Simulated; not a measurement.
**HPb₃: from a trial structure to a relaxed crystal**

These are results of DFT PBE, scalar-relativistic, plane waves, PAW, not measurements. Cutoff 420 eV, Γ-centred k mesh, Gaussian smearing, no spin polarisation in the final step.

A relaxed cell is given with its space group left out.

```yaml
crystal:
  lattice:
    - [0.00000, 3.75902, 3.75902]
    - [3.75902, 0.00000, 3.75902]
    - [3.75902, 3.75902, 0.00000]
  atoms:
    - { symbol: H, position: [0.00000, 0.00000, 0.00000] }
    - { symbol: Pb, position: [0.50000, 0.50000, 0.50000] }
    - { symbol: Pb, position: [0.25000, 0.25000, 0.25000] }
    - { symbol: Pb, position: [0.75000, 0.75000, 0.75000] }
```

Energies over the elements count from the elements' standard structures at the same level (H₂ as a molecule), with no empirical corrections.

What space group does it have?

Fm-3m (No. 225). Conventional cell: a = 7.518 Å. Around H lie 8 Pb at 3.26 Å and 6 Pb at 3.76 Å; around Pb on Wyckoff site b (1 atom of the primitive cell) lie 8 Pb at 3.26 Å and 6 H at 3.76 Å; around Pb on Wyckoff site c (2 atoms of the primitive cell) lie 4 H at 3.26 Å, 4 Pb at 3.26 Å and 6 Pb at 3.76 Å.

What is its formation energy per atom?

0.45 eV/atom.

Is it a metal?

Yes, bands cross the Fermi level on the 10×10×10 mesh.

The final run used a 10×10×10 mesh on its 4-atom cell and 0.10 eV smearing. For metals, differences of a few meV/atom aren't resolved. Spin–orbit coupling is left out. The cell came from a trial start, so HPb₃ may not exist in this structure.

Cost: 2 runs of about 0.96 core-minutes in all, on Arm Neoverse N1 (shared hosts).